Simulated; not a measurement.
LuP built on the zincblende prototype, relaxed with r2SCAN in a PAW code. Space group F-43m (No. 216), cubic; conventional cell a = 6.137 Å, 28.90 Å³ an atom. Lu has 4 P at 2.66 Å; P has 4 Lu at 2.66 Å.

The axes x, y and z are those of this cell:
```yaml
crystal:
  lattice:
    - [0.00000, 3.06875, 3.06875]
    - [3.06875, 0.00000, 3.06875]
    - [3.06875, 3.06875, 0.00000]
  atoms:
    - { symbol: Lu, position: [0.00000, 0.00000, 0.00000] }
    - { symbol: P, position: [0.25000, 0.25000, 0.25000] }
```

Unstrained: The PBE gap is direct at X: 1.677 eV. r2SCAN gives a direct gap of 1.984 eV at X. With HSE06 the gap is 2.436 eV and direct, at X. Meshes: PBE 8×8×8, r2SCAN 8×8×8, HSE06 6×6×6. Strains are changes of length per length, and xy shears are angles. After each strain the atoms were relaxed again with r2SCAN within the symmetry that the strain leaves, so tilts or polar shifts that break it weren't tested; points keep the names that they have in the unstrained zone. These are computed values for a spin-unpolarised cell that may be hypothetical; none is a measurement.

Question: Apply xy shear, engineering strain (angle) +4.47 %. How far does the gap move, against the unstrained cell?

Answer: PBE: the gap goes from 1.677 to 1.531 eV (-0.146 eV). r2SCAN: the gap goes from 1.984 to 1.830 eV (-0.154 eV). HSE06: the gap goes from 2.436 to 2.271 eV (-0.165 eV). The r2SCAN energy rises by 3.3 meV an atom.

Question: Apply epitaxial +0.45 % in the xy plane, free normal strain -0.77 %. How far does the gap move, against the unstrained cell?

Answer: PBE: the gap goes from 1.677 to 1.643 eV (-0.034 eV). r2SCAN: the gap goes from 1.984 to 1.949 eV (-0.035 eV). HSE06: the gap goes from 2.436 to 2.399 eV (-0.037 eV). The r2SCAN energy rises by 0.1 meV an atom.

The runs are scalar-relativistic, without spin-orbit coupling.

The meshes of the hybrids are coarse, so their gaps aren't converged to the digits shown.

Wall-clock times with 2 atoms in the input: PBE single point (3 runs), 2.5 to 7.9 s each; r2SCAN single point (3 runs), 6.5 to 22 s each; HSE06 single point (3 runs), 92 s to 2.5 min each. They ran on 2 to 4 threads of Arm Neoverse N1 (where recorded). Launch command of the longest: `dft run input.yaml --threads 4 --pin off --max-ram 3686MiB --backend cpu --events-out ev --progress --plain --runs-dir out`. The times give a sense of scale, and aren't a controlled comparison. Some hosts were shared, and the program was a development build.
